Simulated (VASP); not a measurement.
# How thick must a slab of Co(0001) be?

Aim: follow surface energy, work function and relaxation of Co(0001) with the number of layers.

Method: PBE, spin-polarised from a ferromagnetic start; plane waves and PAW (Co), in VASP 6.6.1.

### Step 1. The starting structure

It takes space group P6_3/mmc (No. 194, hexagonal). The conventional cell has a = 2.510 Å, b = 2.510 Å, c = 4.071 Å, α = 90.00°, β = 90.00°, γ = 120.00°. Nearest to Co lie 12 Co at 2.50 to 2.51 Å.

### Step 2. The bulk reference, job relaxation, k-mesh 18×18×10

The bulk crystal is relaxed first, so that the slabs are cut at this functional's lattice.

The input, INCAR:

```
SYSTEM = Co
PREC = Accurate
ENCUT = 420
EDIFF = 1E-06
NELM = 120
ISMEAR = 1
SIGMA = 0.15
LREAL = .FALSE.
ALGO = Normal
GGA = PE
NBANDS = 19
ISPIN = 2
MAGMOM = 2 2
LASPH = .TRUE.
LMAXMIX = 4
LORBIT = 11
LWAVE = .FALSE.
LCHARG = .FALSE.
KPAR = 4
IBRION = 2
NSW = 30
ISIF = 3
EDIFFG = -0.01
POTIM = 0.4
```

The input, POSCAR:

```
Co
1.0
    2.5100000000      0.0000000000      0.0000000000
   -1.2550000000      2.1737237635      0.0000000000
    0.0000000000      0.0000000000      4.0712200000
Co
2
Direct
    0.0000000000      0.0000000000      0.0000000000
    0.3333333333      0.6666666667      0.5000000000
```

The input, KPOINTS:

```
Automatic mesh
0
Gamma
18 18 10
0 0 0
```

PAW data sets: Co (PBE family, release 64).

Command:

```bash
$ mpirun -np 4 vasp_std
```

The log of the run:

```text
[banner, memory and clock lines left out]
running    4 mpi-ranks, on    1 nodes
 distrk:  each k-point on    1 cores,    4 groups
 distr:  one band on    1 cores,    1 groups

 POSCAR found type information on POSCAR Co
 POSCAR found :  1 types and       2 ions
 LDA part: xc-table for (Slater+PW92), standard interpolation
 POSCAR, INCAR and KPOINTS ok, starting setup
 FFT: planning ... GRIDC
 FFT: planning ... GRID_SOFT
 FFT: planning ... GRID
 WAVECAR not read
 entering main loop
       N       E                     dE             d eps       ncg     rms          rms(c)
DAV:   1     0.757148505810E+02    0.75715E+02   -0.68677E+03 17808   0.107E+03
DAV:   2    -0.125832999240E+02   -0.88298E+02   -0.79814E+02 17145   0.204E+02
DAV:   3    -0.160869991026E+02   -0.35037E+01   -0.33821E+01 18786   0.512E+01
DAV:   4    -0.161480815942E+02   -0.61082E-01   -0.61035E-01 21946   0.570E+00
DAV:   5    -0.161493792904E+02   -0.12977E-02   -0.12976E-02 19329   0.716E-01    0.146E+01
DAV:   6    -0.145257401603E+02    0.16236E+01   -0.85824E+00 18501   0.594E+01    0.707E+00
DAV:   7    -0.140963926665E+02    0.42935E+00   -0.13375E+00 19220   0.218E+01    0.376E+00
DAV:   8    -0.140768648989E+02    0.19528E-01   -0.16345E-02 22302   0.124E+00    0.164E+00
DAV:   9    -0.140626322478E+02    0.14233E-01   -0.32236E-03 25883   0.103E+00    0.417E-01
DAV:  10    -0.140619253592E+02    0.70689E-03   -0.70845E-04 22116   0.316E-01    0.505E-02
DAV:  11    -0.140619048593E+02    0.20500E-04   -0.39012E-05 23455   0.761E-02    0.335E-02
DAV:  12    -0.140619056197E+02   -0.76034E-06   -0.43037E-06 18308   0.244E-02
   1 F= -.14061906E+02 E0= -.14062106E+02  d E =-.140619E+02  mag=     3.2049
 curvature:   0.00 expect dE= 0.000E+00 dE for cont linesearch  0.000E+00
 trial: gam= 0.00000 g(F)=  0.212E-47 g(S)=  0.394E-01 ort = 0.000E+00 (trialstep = 0.100E+01)
 search vector abs. value=  0.394E-01
 bond charge predicted
       N       E                     dE             d eps       ncg     rms          rms(c)
DAV:   1    -0.145825482031E+02   -0.52064E+00   -0.40309E+00 18399   0.345E+01    0.585E+00
DAV:   2    -0.141719039244E+02    0.41064E+00   -0.14035E+00 18448   0.253E+01    0.373E+00
DAV:   3    -0.140812373545E+02    0.90667E-01   -0.18450E-01 18228   0.845E+00    0.157E+00
DAV:   4    -0.140742896772E+02    0.69477E-02   -0.32362E-03 20408   0.595E-01    0.544E-01
DAV:   5    -0.140681520834E+02    0.61376E-02   -0.98867E-04 26047   0.398E-01    0.131E-01
DAV:   6    -0.140680750717E+02    0.77012E-04   -0.22816E-04 21691   0.150E-01    0.525E-02
DAV:   7    -0.140680722330E+02    0.28387E-05   -0.14273E-05 18699   0.414E-02    0.195E-02
DAV:   8    -0.140680700220E+02    0.22110E-05   -0.65861E-07 11552   0.101E-02    0.278E-03
DAV:   9    -0.140680697718E+02    0.25025E-06   -0.10463E-07  8919   0.444E-03
   2 F= -.14068070E+02 E0= -.14068013E+02  d E =-.616415E-02  mag=     3.1649
[...]
3 F= -.14073813E+02 E0= -.14073897E+02  d E =-.119078E-01  mag=     3.1826
[...]
4 F= -.14073811E+02 E0= -.14073891E+02  d E =-.119052E-01  mag=     3.1821
[...]
5 F= -.14073855E+02 E0= -.14073935E+02  d E =-.437161E-04  mag=     3.1809
[...]
6 F= -.14073857E+02 E0= -.14073937E+02  d E =-.460446E-04  mag=     3.1804
[...]
7 F= -.14073857E+02 E0= -.14073938E+02  d E =-.465266E-04  mag=     3.1805
 curvature:  -0.59 expect dE=-0.129E-04 dE for cont linesearch -0.222E-05
 ZBRENT: bisectioning
 opt :   1.1118  next Energy=   -14.073864 (dE=-0.529E-04)
 bond charge predicted
       N       E                     dE             d eps       ncg     rms          rms(c)
DAV:   1    -0.140738627277E+02   -0.46494E-05   -0.18747E-04 18635   0.967E-02    0.158E-02
DAV:   2    -0.140738581890E+02    0.45387E-05   -0.21999E-06 15476   0.238E-02    0.829E-03
DAV:   3    -0.140738569618E+02    0.12272E-05   -0.25578E-06 14617   0.133E-02    0.340E-03
DAV:   4    -0.140738569410E+02    0.20799E-07   -0.23667E-07  8505   0.586E-03
   8 F= -.14073857E+02 E0= -.14073938E+02  d E =-.460945E-04  mag=     3.1807
 curvature:  -1.71 expect dE=-0.296E-04 dE for cont linesearch -0.838E-06
 trial: gam=-0.06417 g(F)=  0.898E-48 g(S)=  0.173E-04 ort = 0.623E-05 (trialstep = 0.959E+00)
 search vector abs. value=  0.168E-04
 reached required accuracy - stopping structural energy minimisation
```

The job ended after 91 s (4 MPI ranks of Intel Xeon Platinum 8488C (Sapphire Rapids), shared host; peak memory 0.81 GiB; 6 min of CPU time).

The logs omit lines about the potential files and the build; timing stands in the text.

From OUTCAR (step 2):

```text
ion  position               nearest neighbor table
   1  0.000  0.000  0.000-   2 2.50   2 2.50   2 2.50   2 2.50   2 2.50   2 2.50
   2  0.333  0.667  0.500-   1 2.50   1 2.50   1 2.50   1 2.50   1 2.50   1 2.50

  LATTYP: Found a hexagonal cell.
 ALAT       =     2.5100000000
 C/A-ratio  =     1.6220000000

 Subroutine GETGRP returns: Found 24 space group operations
 (whereof 12 operations were pure point group operations)

The static configuration has the point symmetry D_3h.
 The point group associated with its full space group is D_6h.

 Found    222 irreducible k-points:

   k-points           NKPTS =    222   k-points in BZ     NKDIM =    222   number of bands    NBANDS=     19

   dimension x,y,z NGX =    18 NGY =   18 NGZ =   28
   dimension x,y,z NGXF=    36 NGYF=   36 NGZF=   56

   ENCUT  =  420.0 eV  30.87 Ry    5.56 a.u.   4.19  4.19  6.80*2*pi/ulx,y,z

   NELECT =      18.0000    total number of electrons

 k-points in reciprocal lattice and weights: Automatic mesh
   0.00000000  0.00000000  0.00000000       0.000
   0.05555556 -0.00000000  0.00000000       0.002
   0.11111111 -0.00000000  0.00000000       0.002
   0.16666667 -0.00000000  0.00000000       0.002
   0.22222222 -0.00000000  0.00000000       0.002
   0.27777778 -0.00000000  0.00000000       0.002
   0.33333333 -0.00000000  0.00000000       0.002
   0.38888889 -0.00000000  0.00000000       0.002
   0.44444444 -0.00000000  0.00000000       0.002
[...]
0.33333333  0.27777778  0.50000000       0.004
   0.33333333  0.33333333  0.50000000       0.001

 average (electrostatic) potential at core
       1 -78.2158       2 -78.2158

 E-fermi :  10.3333

 spin component 1
 k-point     1 :       0.0000    0.0000    0.0000
  band No.  band energies     occupation
    ...
      8       8.4084      1.00000
      9       8.4084      1.00000
     10       9.5157      1.00000
     11       9.5157      1.00000
     12      10.2627      0.85374
     13      16.7430      0.00000
     14      32.3725      0.00000
     15      34.9911      0.00000
     16      34.9911      0.00000
     17      35.4942      0.00000
    ...

 k-point     2 :       0.0556   -0.0000    0.0000
  band No.  band energies     occupation
    ...
      7       8.1054      1.00000
      8       8.3529      1.00000
      9       8.3757      1.00000
     10       9.0273      1.00000
     11       9.5299      1.00000
     12      10.8798     -0.00000
     13      16.7614      0.00000
     14      31.5756      0.00000
     15      33.3714      0.00000
     16      33.7015      0.00000
    ...

 k-point     3 :       0.1111   -0.0000    0.0000
  band No.  band energies     occupation
    ...
      7       8.0693      1.00000
      8       8.2372      1.00000
      9       8.2868      1.00000
     10       8.5575      1.00000
     11       9.5658      1.00000
     12      11.8554     -0.00000
     13      16.8209      0.00000
     14      29.2914      0.00000
     15      32.0306      0.00000
     16      32.5273      0.00000
    ...

 k-point     4 :       0.1667   -0.0000    0.0000
  band No.  band energies     occupation
    ...
      7       8.1822      1.00000
      8       8.2303      1.00000
      9       8.3700      1.00000
     10       8.4438      1.00000
     11       9.6103      1.00000
     12      12.9460     -0.00000
     13      16.9336      0.00000
     14      26.7081      0.00000
     15      30.4562      0.00000
     16      31.9251      0.00000
    ...

 k-point     5 :       0.2222   -0.0000    0.0000
  band No.  band energies     occupation
    ...
      7       8.2336      1.00000
      8       8.4830      1.00000
      9       8.4952      1.00000
     10       8.7060      1.00000
     11       9.6526      1.00000
     12      14.1271      0.00000
     13      17.1111      0.00000
     14      24.1877      0.00000
     15      29.0242      0.00000
     16      31.2069      0.00000
    ...

 k-point     6 :       0.2778   -0.0000    0.0000
  band No.  band energies     occupation
    ...
      7       8.1053      1.00000
      8       8.8180      1.00000
      9       8.8562      1.00000
     10       8.9981      1.00000
     11       9.6872      1.00000
     12      15.3871      0.00000
     13      17.3267      0.00000
     14      21.8691      0.00000
     15      27.7659      0.00000
     16      29.3805      0.00000
    ...

  Total        0.0191177      0.0191177      0.0128382      0.0000000      0.0000000      0.0000000
  in kB        1.4196718      1.4196718      0.9533571      0.0000000      0.0000000      0.0000000
  external PRESSURE =       1.2642336 kB  Pullay stress =       0.0000000 kB

  energy-cutoff  :      420.00
  volume of cell :       21.58
      direct lattice vectors                 reciprocal lattice vectors
     2.488005122 -0.000000000  0.000000000     0.401928433  0.232053489  0.000000000
    -1.244002561  2.154675640  0.000000000     0.000000000  0.464106978  0.000000000
    -0.000000000 -0.000000000  4.024625304    -0.000000000 -0.000000000  0.248470336

 POSITION                                       TOTAL-FORCE (eV/Angst)
 -----------------------------------------------------------------------------------
     -0.00000      0.00000      0.00000         0.000000     -0.000000     -0.000000
     -0.00000      1.43645      2.01231        -0.000000      0.000000      0.000000
 -----------------------------------------------------------------------------------
    total drift:                               -0.000000      0.000000     -0.000000

  FREE ENERGIE OF THE ION-ELECTRON SYSTEM (eV)
  ---------------------------------------------------
  free  energy   TOTEN  =       -14.0738569410 eV

  energy  without entropy=      -14.0740992081  energy(sigma->0) =      -14.07393770

 reached required accuracy - stopping structural energy minimisation

 total charge
# of ion       s       p       d       tot
------------------------------------------
    1        0.491   0.526   7.266   8.283
    2        0.491   0.526   7.266   8.283
--------------------------------------------------
tot          0.982   1.052  14.533  16.567

 magnetization (x)
# of ion       s       p       d       tot
------------------------------------------
    1       -0.015  -0.056   1.682   1.610
    2       -0.015  -0.056   1.682   1.610
--------------------------------------------------
tot         -0.031  -0.113   3.365   3.221

[... 6 further parts left out ...]
```

The magnetic state follows from one typed start and may not be the lowest. The run keeps the 24 symmetry operations of its start, so it cannot find a distortion of lower symmetry.

Step by step:

| step | energy less that of the first step (eV) | largest force (eV/Å) | pressure (GPa) | volume (Å³) |
| --- | --- | --- | --- | --- |
| 1 | 0.0000 | 0.0000 | -5.95 | 22.21 |
| 2 | -0.0062 | 0.0000 | 4.51 | 21.17 |
| 3 | -0.0119 | 0.0000 | 0.01 | 21.59 |
| 4 | -0.0119 | 0.0000 | 0.13 | 21.58 |
| 5 | -0.0119 | 0.0000 | 0.13 | 21.58 |
| 6 | -0.0120 | 0.0000 | 0.13 | 21.58 |
| 7 | -0.0120 | 0.0000 | 0.13 | 21.58 |
| 8 | -0.0120 | 0.0000 | 0.13 | 21.58 |

| conventional cell, symmetrised | before | after | change |
| --- | --- | --- | --- |
| a (Å) | 2.510 | 2.488 | -0.9 % |
| b (Å) | 2.510 | 2.488 | -0.9 % |
| c (Å) | 4.071 | 4.025 | -1.1 % |
| volume (Å³/atom) | 11.11 | 10.79 | -2.9 % |

Final coordinates:

```
Co
1.0
     2.48801    0.00000    0.00000
    -1.24400    2.15468    0.00000
     0.00000    0.00000    4.02463
Co
2
Direct
  0.00000 0.00000 0.00000
  0.33333 0.66667 0.50000
```

This step gave:

- electronic cycles: 49
- electrons: 18
- free energy (TOTEN): -14.07 eV
- energy at zero smearing: -14.07 eV
- Fermi energy: 10.33 eV
- moment of the cell, from the last line of the log: 3.181 μB
- metallic: yes

Spin moment in the PAW sphere by atom:

| atom | spin moment in the PAW sphere (μB) |
| --- | --- |
| Co1 | 1.61 |
| Co2 | 1.61 |

The run ended after 8 ionic steps, 0.012 eV below its first step, once forces and stress met EDIFFG = -0.01.

Energy at zero smearing: -14.07394 eV.

### Step 3. The bulk reference, job self-consistent run, k-mesh 21×21×12

The input, INCAR:

```
SYSTEM = Co
PREC = Normal
ENCUT = 320
EDIFF = 1E-06
NELM = 120
ISMEAR = 1
SIGMA = 0.15
LREAL = .FALSE.
ALGO = Fast
GGA = PE
NBANDS = 19
ISPIN = 2
MAGMOM = 2 2
LASPH = .TRUE.
LMAXMIX = 4
LORBIT = 11
LWAVE = .FALSE.
LCHARG = .FALSE.
KPAR = 4
```

The input, POSCAR:

```
Co
1.0
    2.4880051216      0.0000000000      0.0000000000
   -1.2440025608      2.1546756401      0.0000000000
    0.0000000000      0.0000000000      4.0246253041
Co
2
Direct
    0.0000000000      0.0000000000      0.0000000000
    0.3333333333      0.6666666667      0.5000000000
```

The input, KPOINTS:

```
Automatic mesh
0
Gamma
21 21 12
0 0 0
```

Command:

```bash
$ mpirun -np 4 vasp_std
```

The log of the run:

```text
[... set-up lines as in an earlier step ...]
 entering main loop
       N       E                     dE             d eps       ncg     rms          rms(c)
DAV:   1     0.629961204826E+02    0.62996E+02   -0.57096E+03 27472   0.865E+02
DAV:   2    -0.134134730018E+02   -0.76410E+02   -0.68880E+02 26138   0.183E+02
DAV:   3    -0.160834926793E+02   -0.26700E+01   -0.26007E+01 28347   0.424E+01
DAV:   4    -0.161264722424E+02   -0.42980E-01   -0.42954E-01 32114   0.462E+00
[...]
RMM:  12    -0.140892469074E+02   -0.91617E-05   -0.60315E-05 35298   0.493E-02    0.336E-02
RMM:  13    -0.140892473052E+02   -0.39778E-06   -0.14706E-05 33263   0.386E-02    0.138E-02
RMM:  14    -0.140892448256E+02    0.24796E-05   -0.58320E-06 32363   0.195E-02    0.371E-03
WARNING in EDDRMM: call to ZHEGV failed, returncode =   6  3     18
RMM:  15    -0.140892444761E+02    0.34953E-06   -0.20148E-06 20179   0.795E-03
   1 F= -.14089244E+02 E0= -.14089101E+02  d E =-.431723E-03  mag=     3.1923
```

Wall time 15 s (4 MPI ranks); peak memory 0.76 GiB; 57 s of CPU time.

From OUTCAR (step 3):

```text
  Total        0.0625329      0.0625329      0.0124535     -0.0000000      0.0000000      0.0000000
  in kB        4.6436587      4.6436587      0.9247933     -0.0000000      0.0000000      0.0000000
  external PRESSURE =       3.4040369 kB  Pullay stress =       0.0000000 kB

 POSITION                                       TOTAL-FORCE (eV/Angst)
 -----------------------------------------------------------------------------------
      0.00000      0.00000      0.00000        -0.000000      0.000000      0.000000
     -0.00000      1.43645      2.01231         0.000000      0.000000      0.000000
 -----------------------------------------------------------------------------------
    total drift:                               -0.000000      0.000000     -0.000000

  FREE ENERGIE OF THE ION-ELECTRON SYSTEM (eV)
  ---------------------------------------------------
  free  energy   TOTEN  =       -14.0892444761 eV

  energy  without entropy=      -14.0888127528  energy(sigma->0) =      -14.08910057

 magnetization (x)
# of ion       s       p       d       tot
------------------------------------------
    1       -0.015  -0.055   1.686   1.616
    2       -0.015  -0.055   1.686   1.616
--------------------------------------------------
tot         -0.030  -0.110   3.373   3.232

[... 3 further parts left out ...]
[key lines of the parts left out:]
E-fermi :  10.3372
```

Numbers from this step:

| Property | Result |
| --- | --- |
| electronic cycles | 15 |
| free energy (TOTEN) | -14.09 eV |
| energy at zero smearing | -14.09 eV |
| Fermi energy | 10.34 eV |
| moment of the cell, from the last line of the log | 3.192 μB |

Energy at zero smearing: -14.08910 eV.

The run ends at a pressure of 0.34 GPa.

(Continued in part 2 of 8.)

[Lines on the potential files, build, host, timing and source positions are cut from VASP's logs without a mark.]

[Logs are printed without paths, hosts, clocks, repeated set-up lines and the standing remarks that a program may print on its own settings, such as how far it seeks lower states.]

[Hosts, paths, dates, database ids (printed as entryN), source tags and the programs' standing remarks are cut or masked in the printed files.]

[Runs that stopped without an error message from VASP are left out.]

[In band tables of VASP the shares of atoms and orbitals are scaled to a sum of 1 inside the atoms' spheres.]
